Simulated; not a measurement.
The calculation used DFT PBE, scalar-relativistic, plane waves, PAW. All cells share a 420 eV cutoff and Γ-centred k meshes spaced at most about 0.3 Å⁻¹ (2π included). No spin polarisation.

These are static total energies at zero pressure.

Compare these two cells of NaAg2I3, each relaxed at this level.

A. Space group P4/mmm (No. 123), tetragonal, a = 3.916 Å, c = 11.749 Å. Na is surrounded by 8 I at 3.44 Å, 4 Na at 3.92 Å and 2 Ag at 4.00 Å; around Ag lie 8 I at 3.34–3.39 Å, 5 Ag at 3.74–3.92 Å and 1 Na at 4.00 Å; I on a site of symmetry 4mm has 4 Ag at 3.39 Å, 4 Na at 3.44 Å and 6 I at 3.83–4.08 Å; I on a site of symmetry 4/mmm is surrounded by 8 Ag at 3.34 Å and 6 I at 3.83–3.92 Å.

B. Space group P6/mmm (No. 191), hexagonal, a = 7.857 Å, c = 4.211 Å. Around Na lie 6 I at 3.93 Å and 2 Na at 4.21 Å; Ag is surrounded by 6 I at 3.09 Å; around I lie 4 Ag at 3.09 Å, 4 I at 3.93 Å and 2 Na at 3.93 Å.

Task: Which form is favoured at zero pressure, and by what margin per atom?

Result: They are level within the accuracy (2 meV/atom apart, with A the lower in these runs). A has space group P4/mmm (No. 123), 30.0 Å³/atom and a gap of 0.52 eV on its mesh; B has space group P6/mmm (No. 191), 37.5 Å³/atom and a gap of 0.11 eV. Counting I atoms around Ag and Na (those within 1.25 times the shortest such distance or 1.15 times the sum of covalent radii; the shortest distance is added where it is long for a bond), A has Na 8, Ag 8 and B has Na 6 from 3.9 Å, Ag 6. Both come from invented guesses. The lowest form computed isn't among them: it has space group R-3m (No. 166), 53.2 Å³/atom and lies 104 meV/atom below the best shown.

Spin–orbit coupling, which can matter for I, is left out. Kohn–Sham gaps at this level usually fall short of measured ones. The missing spin–orbit coupling can work the other way here. Cells relaxed within their symmetry can be saddle points. Some structure types and database cells were kept out of the candidates from the start, so a known form may be missing.
